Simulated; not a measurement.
## One input, then a changed one: LaHg

First run: DFT, PBEsol, all-electron PAW with datasets made for the crystal, scalar-relativistic.

Command: `dft run input.yaml --threads 1 --pin off --max-ram 2048MiB --backend cpu --events-out ev --progress --plain --runs-dir out` It took 8.1 s on 1 thread of Arm Neoverse V1 (shared host), peak memory 0.53 GiB.

```yaml
crystal:
  lattice:
    - [3.376544524, 0.0, 0.0]
    - [0.0, 3.376544524, 0.0]
    - [0.0, 0.0, 3.376544524]
  atoms:
    - { symbol: La, position: [0.5, 0.5, 0.5] }
    - { symbol: Hg, position: [0.0, 0.0, 0.0] }
kpoints:
  mp_grid: { grid: [9, 9, 9] }
scf:
  occupations: { method: fermi_dirac, width: 0.05 }
hamiltonian:
  xc: pbesol
  pseudopotentials: { kind: all_electron, datasets: crystal }
output:
  forces: true
  stress: true
  eigenvalues: true
  efg: { contact_densities: true }
```

The base volume is that of a database entry, with shape and atoms relaxed on PAW files at held volume, so it needn't be at zero pressure; the structure needn't be the stable phase, at rest or compressed.

This run: volume at 0.65 of the series' base cell.

It converges in 9 SCF iterations at a pressure of 51.6 GPa.

The input is then changed:

```diff
   occupations: { method: fermi_dirac, width: 0.05 }
+  mixing: { algorithm: broyden, beta: 1.0, ndim: 1, preconditioner: none }
+  max_iter: 100
 hamiltonian:
```

Problem. Does this change harm the result?

Solution. Not here: the run converges in 12 SCF iterations at a pressure of 51.6 GPa, free energy 0.0 meV/atom against the first run's, and its energy lies within 1 meV/atom of the first run's.
